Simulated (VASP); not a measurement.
# AlGaN2 (R3m) in VASP: further runs, part 2 of 2

VASP 6.6.1. Earlier steps stand in the parts before.

### Step 4. Single point, r2SCAN (hydrostatic strain +1.0%)

POSCAR reads:

```
AlGaN2
1.0
    1.5834011324      0.9141770700      5.1713629619
   -1.5834011324      0.9141770700      5.1713629619
    0.0000000000     -1.8283541401      5.1713629619
Al Ga N
1 1 2
Direct
    1.0002264232      0.0002264232      0.0002264232
    0.4998317820      0.4998317820      0.4998317820
    0.3723568121      0.3723568121      0.3723568121
    0.8775849826      0.8775849826      0.8775849826
```

INCAR.step1 reads:

```
ALGO = Normal ; EDIFF = 1E-4
ENCUT = 520 ; GGA = PE
ISMEAR = 0 ; LASPH = T
LCHARG = F ; LREAL = F
LWAVE = T ; NBANDS = 21
NELM = 100 ; PREC = Accurate
SIGMA = 0.01
```

INCAR.step2 reads:

```
ALGO = Normal ; EDIFF = 1E-6
ENCUT = 520 ; ISIF = 2
ISMEAR = 0 ; ISTART = 1
LASPH = T ; LCHARG = T
LELF = T ; LMIXTAU = T
LREAL = F ; LVHAR = T
LWAVE = F ; METAGGA = R2SCAN
NBANDS = 21 ; NELM = 100
PREC = Accurate ; SIGMA = 0.01
```

KPOINTS reads:

```
k-points
0
Gamma
  10 10 10
```

Potentials or basis: VASP PAW PBE potentials, release 64 (Al, Ga_d, N).

Started as:

```
$ cat potpaw_PBE.64/Al/POTCAR potpaw_PBE.64/Ga_d/POTCAR potpaw_PBE.64/N/POTCAR > POTCAR
$ cp INCAR.step1 INCAR
$ mpirun -np 1 vasp_std > vasp.out
$ cp INCAR.step2 INCAR
$ mpirun -np 1 vasp_std > vasp.out
```

OUTCAR:

```text
EDIFF = 1E-6
   ENCUT = 520
   ISIF = 2
   ISMEAR = 0
   ISTART = 1
   LASPH = T
   LREAL = F
   METAGGA = R2SCAN
   NELM = 100
   PREC = Accurate

 ion  position               nearest neighbor table
   1  0.000  0.000  0.000-   4 1.90   3 1.92   3 1.92   3 1.92
   2  0.500  0.500  0.500-   4 1.95   4 1.95   4 1.95   3 1.98
   3  0.372  0.372  0.372-   1 1.92   1 1.92   1 1.92   2 1.98
   4  0.878  0.878  0.878-   1 1.90   2 1.95   2 1.95   2 1.95

  LATTYP: Found a trigonal (rhomboedric) cell.
 ALAT       =     5.4850591378
 COS(alpha) =     0.8333331339

  Lattice vectors:

 A1 = (   1.5834011324,   0.9141770700,   5.1713629619)
 A2 = (  -1.5834011324,   0.9141770700,   5.1713629619)
 A3 = (   0.0000000000,  -1.8283541401,   5.1713629619)

Analysis of symmetry for initial positions (statically):
=====================================================================
 Subroutine PRICEL returns:
 Original cell was already a primitive cell.

 Routine SETGRP: Setting up the symmetry group for a
 trigonal (rhombohedral) supercell.

 Subroutine GETGRP returns: Found  6 space group operations
 (whereof  6 operations were pure point group operations)
 out of a pool of 12 trial point group operations.

The static configuration has the point symmetry C_3v.

Analysis of symmetry for dynamics (positions and initial velocities):
=====================================================================
 Subroutine PRICEL returns:
 Original cell was already a primitive cell.

 Routine SETGRP: Setting up the symmetry group for a
 trigonal (rhombohedral) supercell.

 Subroutine GETGRP returns: Found  6 space group operations
 (whereof  6 operations were pure point group operations)
 out of a pool of 12 trial point group operations.

[... 120 lines left out ...]
   EFERMI_NEDOS =   21; number of points for ismear=-14 and -15
   IALGO  =     38    algorithm
   IMIX   =      4    mixing-type and parameters
     AMIX     =   0.40;   BMIX     =  1.00
     AMIX_MAG =   1.60;   BMIX_MAG =  1.00
  volume/ion in A,a.u.               =      11.23        75.77
  Fermi-wavevector in a.u.,A,eV,Ry     =   1.364395  2.578333 25.328246  1.861574
  Thomas-Fermi vector in A             =   2.490714
   LORBIT       =      0    0 simple, 1 ext, 2 COOP (PROOUT), +10 PAW based schemes
   METAGGA = R2SCAN    functional components
   LHFCALC =     F    Hartree Fock is set to
   AEXX    =    0.0000 exact exchange contribution
   IVDW    =     0    specifies the selected vdW correction
   LEPSILON=     F    determine dielectric tensor
   LRPA    =     F    only Hartree local field effects (RPA)
 non-spin polarized calculation
 Gauss-broadening in eV      SIGMA  =   0.01
  energy-cutoff  :      520.00
  volume of cell :       44.91
 maximum number of plane-waves:      1230
 NGX is ok and might be reduce to    42
   NGX = 21   NGY = 21   NGZ = 21

 number of electron      25.9999996 magnetization

 Free energy of the ion-electron system (eV)
  ---------------------------------------------------
  ext. energy  EPLUGINS =         0.00000000
  ---------------------------------------------------
  free energy    TOTEN  =       -41.03725009 eV

  energy without entropy =      -41.03725009  energy(sigma->0) =      -41.03725009

 E-fermi :   5.2889     XC(G=0): -11.9171

 val. band max:        5.2258220685   @ k =   0.0000   0.0000   0.0000
 cond. band min:       8.2245188702   @ k =   0.0000   0.0000   0.0000
 fundamental gap:      2.9986968017
 Fermi energy:         5.2889401171

 k-point     1 :       0.0000    0.0000    0.0000
  band No.  band energies     occupation
      1     -11.0019      2.00000
      2      -9.7292      2.00000
      3      -8.2937      2.00000
      4      -8.2937      2.00000
      5      -8.0146      2.00000
      6      -8.0146      2.00000
[... 565 lines left out ...]
     20      17.4232      0.00000
     21      19.2112      0.00000

 [... further k-points ...]

------------------------ aborting loop because EDIFF is reached ----------------------------------------

  FORCE on cell =-STRESS in cart. coord.  units (eV):
  Direction    XX          YY          ZZ          XY          YZ          ZX
  --------------------------------------------------------------------------------------
  -------------------------------------------------------------------------------------
  Total       -1.5204409     -1.5204409     -1.5201992      0.0000000      0.0000000     -0.0000000
  in kB      -54.2378650    -54.2378650    -54.2292405      0.0000000      0.0000000     -0.0000000
  external PRESSURE =     -54.2349902 kB  Pullay stress =       0.0000000 kB

 VOLUME and BASIS-vectors are now :
 -----------------------------------------------------------------------------
  energy-cutoff  :      520.00
  volume of cell :       44.91
      direct lattice vectors                 reciprocal lattice vectors
     1.583401132  0.914177070  5.171362962     0.315775952  0.182313331  0.064457540
    -1.583401132  0.914177070  5.171362962    -0.315775952  0.182313331  0.064457540
     0.000000000 -1.828354140  5.171362962     0.000000000 -0.364626662  0.064457540

 POSITION                                       TOTAL-FORCE (eV/Angst)
 -----------------------------------------------------------------------------------
      0.00000     -0.00000      0.00351         0.000000      0.000000     -0.001454
      0.00000     -0.00000      7.75443         0.000000      0.000000     -0.009361
      0.00000     -0.00000      5.77678         0.000000      0.000000     -0.068789
      0.00000     -0.00000     13.61493         0.000000     -0.000000      0.079605
 -----------------------------------------------------------------------------------
    total drift:                                0.000000     -0.000000     -0.008328

  FREE ENERGIE OF THE ION-ELECTRON SYSTEM (eV)
  ---------------------------------------------------
  free  energy   TOTEN  =       -41.0372500883 eV

  energy  without entropy=      -41.0372500883  energy(sigma->0) =      -41.03725009
```

OSZICAR.step1:

```text
N       E                     dE             d eps       ncg     rms          rms(c)
DAV:   1     0.190375132343E+03    0.19038E+03   -0.12328E+04  5226   0.178E+03
DAV:   2    -0.785016412501E+01   -0.19823E+03   -0.18490E+03  5424   0.438E+02
DAV:   3    -0.306563353704E+02   -0.22806E+02   -0.22515E+02  5708   0.113E+02
DAV:   4    -0.313346357342E+02   -0.67830E+00   -0.67700E+00  5989   0.213E+01
DAV:   5    -0.313494475182E+02   -0.14812E-01   -0.14810E-01  5702   0.294E+00    0.114E+01
DAV:   6    -0.269340774944E+02    0.44154E+01   -0.14045E+01  7186   0.476E+01    0.373E+00
DAV:   7    -0.269929720646E+02   -0.58895E-01   -0.10394E+00  5057   0.854E+00    0.275E+00
DAV:   8    -0.269926893034E+02    0.28276E-03   -0.17601E-01  6259   0.472E+00    0.120E+00
DAV:   9    -0.269753320551E+02    0.17357E-01   -0.46670E-02  6830   0.340E+00    0.416E-01
DAV:  10    -0.269754903346E+02   -0.15828E-03   -0.65171E-03  5543   0.550E-01    0.985E-02
DAV:  11    -0.269756569435E+02   -0.16661E-03   -0.38479E-04  6192   0.281E-01    0.269E-02
DAV:  12    -0.269756757717E+02   -0.18828E-04   -0.49591E-05  2806   0.838E-02
   1 F= -.26975676E+02 E0= -.26975676E+02  d E =-.997370E-55
```

Wall time 8.9 min (1 thread of Intel Xeon Platinum 8488C (Sapphire Rapids), shared host); peak memory 0.35 GiB.

Results:

* Free energy: -41.0373 eV
* Pressure: -5.4 GPa
* Largest force: 0.080 eV/Å
* Band gap on the k mesh: 3.00 eV, direct

Forces in eV/Å, atoms in the order of the input:
```
Al   0.000  0.000 -0.001
Ga   0.000  0.000 -0.009
N    0.000  0.000 -0.069
N    0.000  0.000  0.080
```

Caveat: the PAW data sets were made with another functional, which shifts forces and pressure a little.

### Step 5. The runs side by side

| level | cell | smearing | gap on the mesh (eV) | pressure (GPa) | largest force (eV/Å) |
| --- | --- | --- | --- | --- | --- |
| PBE | epitaxial_xy strain -2.8% | fermi-dirac 0.02 eV | 2.85 | 15.4 | 0.12 |
| PBE | hydrostatic strain +1.0% | fermi-dirac 0.02 eV | 2.51 | -0.4 | 0.09 |
| r2SCAN | hydrostatic strain +1.0% | gaussian 0.01 eV | 3.00 | -5.4 | 0.08 |

Alike in all rows: task single point; potentials or basis VASP PAW PBE potentials, release 64 (Al, Ga_d, N); no spin polarisation; k mesh 10 × 10 × 10; cutoff (eV) 520.

Caveats: so large a pressure means that the cell lies far from this level's equilibrium, or that cutoff or potentials fall short (some runs); the PAW data sets were made with another functional, which shifts forces and pressure a little (some runs).

Absolute energies hang on the potentials; compare differences alone.
